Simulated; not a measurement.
Every step of a relaxation of CsCl ZrPt (110), 3 layers

DFT, PBE, PAW with the program's default frozen-core files, scalar-relativistic; a Γ-centred 11×8×1 k mesh, Fermi–Dirac smearing of 0.08 eV, no spin polarisation. The run relaxes the atoms in the fixed cell.

Command: `dft run input.yaml --threads 2 --pin off --max-ram 4096MiB --backend cpu --events-out ev --progress --plain --runs-dir out` It took 69 s on 2 threads of Intel(R) Xeon(R) 6975P-C (Granite Rapids), on a shared host, peak memory 0.84 GiB.

```yaml
crystal:
  lattice:
    - [3.3554250901, 0.0, 0.0]
    - [0.0, 4.74528767, 0.0]
    - [0.0, 0.0, 20.7453]
  atoms:
    - { symbol: Zr, position: [0.75, 0.75, 0.3856298133] }
    - { symbol: Pt, position: [0.25, 0.25, 0.3856298133] }
    - { symbol: Zr, position: [0.75, 0.25, 0.5] }
    - { symbol: Pt, position: [0.25, 0.75, 0.5] }
    - { symbol: Zr, position: [0.75, 0.75, 0.6143701867] }
    - { symbol: Pt, position: [0.25, 0.25, 0.6143701867] }
kpoints:
  mp_grid: { grid: [11, 8, 1] }
scf:
  occupations: { method: fermi_dirac, width: 0.08 }
hamiltonian:
  xc: pbe
  pseudopotentials: { kind: paw }
output:
  forces: true
  stress: true
  eigenvalues: true
relax:
  f_tol: 0.01
  max_steps: 40
efield:
  axis: 3
  amplitude: 0
  dipole_correction: true
```

Each step lists its free energy a cell above the last geometry, and Cartesian positions (Å) with forces (eV/Å).

The first step:

```
step 1  dF = 223.65 meV
  Zr 2.5166 3.5590 8.0000   0.0000 0.0000 -0.0481
  Pt 0.8389 1.1863 8.0000   0.0000 0.0000 0.8527
  Zr 2.5166 1.1863 10.3727   0.0000 0.0000 0.0000
  Pt 0.8389 3.5590 10.3727   0.0000 0.0000 0.0000
  Zr 2.5166 3.5590 12.7453   0.0000 0.0000 0.0481
  Pt 0.8389 1.1863 12.7453   0.0000 0.0000 -0.8527
```

Spin–orbit coupling is left out, which matters for the heavy atoms.

**Question.** Where does the relaxation end, and by which steps?

**Answer.** After 4 geometries, with a shortest distance of 2.729 Å. The further steps:
```
step 2  dF = 4.12 meV
  Zr 2.5166 3.5590 8.0084   0.0000 0.0000 -0.0416
  Pt 0.8389 1.1863 8.1960   0.0000 0.0000 0.1587
  Zr 2.5166 1.1863 10.3727   0.0000 0.0000 0.0000
  Pt 0.8389 3.5590 10.3727   0.0000 0.0000 0.0000
  Zr 2.5166 3.5590 12.7369   0.0000 0.0000 0.0416
  Pt 0.8389 1.1863 12.5493   0.0000 0.0000 -0.1587
step 3  dF = 1.45 meV
  Zr 2.5166 3.5590 7.9966   0.0000 0.0000 0.0347
  Pt 0.8389 1.1863 8.2335   0.0000 0.0000 -0.0951
  Zr 2.5166 1.1863 10.3727   0.0000 0.0000 0.0000
  Pt 0.8389 3.5590 10.3727   0.0000 0.0000 0.0000
  Zr 2.5166 3.5590 12.7487   0.0000 0.0000 -0.0347
  Pt 0.8389 1.1863 12.5118   0.0000 0.0000 0.0951
step 4  dF = 0.00 meV
  Zr 2.5166 3.5590 8.0023   0.0000 0.0000 0.0001
  Pt 0.8389 1.1863 8.2205   0.0000 0.0000 -0.0023
  Zr 2.5166 1.1863 10.3727   0.0000 0.0000 0.0000
  Pt 0.8389 3.5590 10.3727   0.0000 0.0000 0.0000
  Zr 2.5166 3.5590 12.7430   0.0000 0.0000 -0.0001
  Pt 0.8389 1.1863 12.5248   0.0000 0.0000 0.0023
step 5  dF = 0.00 meV  (same geometry, solved once more)
  Zr 2.5166 3.5590 8.0023   0.0000 0.0000 0.0002
  Pt 0.8389 1.1863 8.2205   0.0000 0.0000 -0.0021
  Zr 2.5166 1.1863 10.3727   0.0000 0.0000 0.0000
  Pt 0.8389 3.5590 10.3727   0.0000 0.0000 0.0000
  Zr 2.5166 3.5590 12.7430   0.0000 0.0000 -0.0002
  Pt 0.8389 1.1863 12.5248   0.0000 0.0000 0.0021
```
